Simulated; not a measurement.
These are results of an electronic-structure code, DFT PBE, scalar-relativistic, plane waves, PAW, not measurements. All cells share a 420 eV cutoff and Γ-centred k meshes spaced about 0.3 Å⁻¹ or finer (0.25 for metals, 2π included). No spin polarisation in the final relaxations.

All energies are static (0 K, no zero-point motion). All come from trial cells, and lower structures may exist.

Question: Which of these relaxed structures of SiP5 is the lowest in energy?
A.

```
Si P
1.0
     3.53828    0.00000    0.00000
     0.00000    3.46011    0.00000
    -0.23412    0.00000    7.49348
Si P
1 5
Direct
  0.00000 0.00000 0.00000
  0.53634 0.50000 0.66428
  0.96312 0.00000 0.67277
  0.46366 0.50000 0.33572
  0.03688 0.00000 0.32723
  0.50000 0.50000 0.00000
```

B.

```
Si P
1.0
     2.98746   -5.19634    0.00000
     2.98746    5.19634    0.00000
    -1.99345    0.00000    3.19715
Si P
1 5
Direct
  0.01213 0.01213 0.04161
  0.33005 0.66374 0.98813
  0.21499 0.88964 0.64563
  0.66374 0.33005 0.98813
  0.88964 0.21499 0.64563
  0.53946 0.53946 0.64088
```

C.

```
Si P
1.0
     3.43913    0.00000    0.00000
    -1.71956    2.97837    0.00000
     0.00000    0.00000   25.26648
Si P
2 10
Direct
  0.00000 0.00000 0.95351
  0.00000 0.00000 0.04649
  0.66667 0.33333 0.91195
  0.33333 0.66667 0.08805
  0.33333 0.66667 0.73838
  0.00000 0.00000 0.69248
  0.66667 0.33333 0.26162
  0.00000 0.00000 0.30752
  0.66667 0.33333 0.61796
  0.33333 0.66667 0.57201
  0.33333 0.66667 0.38204
  0.66667 0.33333 0.42799
```

D.

```
Si P
1.0
     3.45141    0.00000    0.00000
    -1.72571    2.98901    0.00000
     0.00000    0.00000    9.80829
Si P
1 5
Direct
  0.00000 0.00000 0.23596
  0.33333 0.66667 0.43655
  0.66667 0.33333 0.55712
  0.66667 0.33333 0.12449
  0.00000 0.00000 0.76321
  0.33333 0.66667 0.88267
```

Answer: C. It has space group P-3m1 (No. 164); the next, B, with space group Cm (No. 8), lies 43 meV/atom higher. Counting P atoms around Si (those within 1.25 times the shortest such distance or 1.15 times the sum of covalent radii; a plus sign parts nearer from farther groups), the lowest has Si 3 and the next has Si 3+3. The lowest holds Si–Si pairs (shortest 2.35 Å) and P–P nets (shortest 2.30 Å); the next holds P–P nets (shortest 2.26 Å).

For metals, differences of a few meV/atom aren't resolved. No dispersion correction is applied, so the spacing and binding between layers, chains or molecules are poorly described (P-3m1, P3m1), and this can change margins and order among such cells. In Cm, P3m1, P2/m an odd number of electrons in the primitive cell allows no gap without spin; a larger cell or a magnetic state could open one. A magnetic state wasn't ruled out in cells without spin, among them Cm, P3m1, P2/m. With atoms moved at random, P-3m1 and Cm came back. Without a clear test, and held by symmetry: P3m1 and P2/m. Some structure types and database cells were kept out of the candidates from the start, so a known form may be missing.

Cost: 8 of the runs behind this (PBE cell relaxation; inputs of 6 to 12 atoms) took 32 s to 7.5 min of wall time each (median 1.9 min), on one thread of Intel Xeon at 2.5 GHz (Skylake/Cascade Lake). Launch command: `dft run input.yaml --threads 1 --pin off --max-ram 2560MiB --backend cpu --events-out ev --progress --plain --runs-dir out`. The hosts were shared, so the times are rough. The program was a development build.
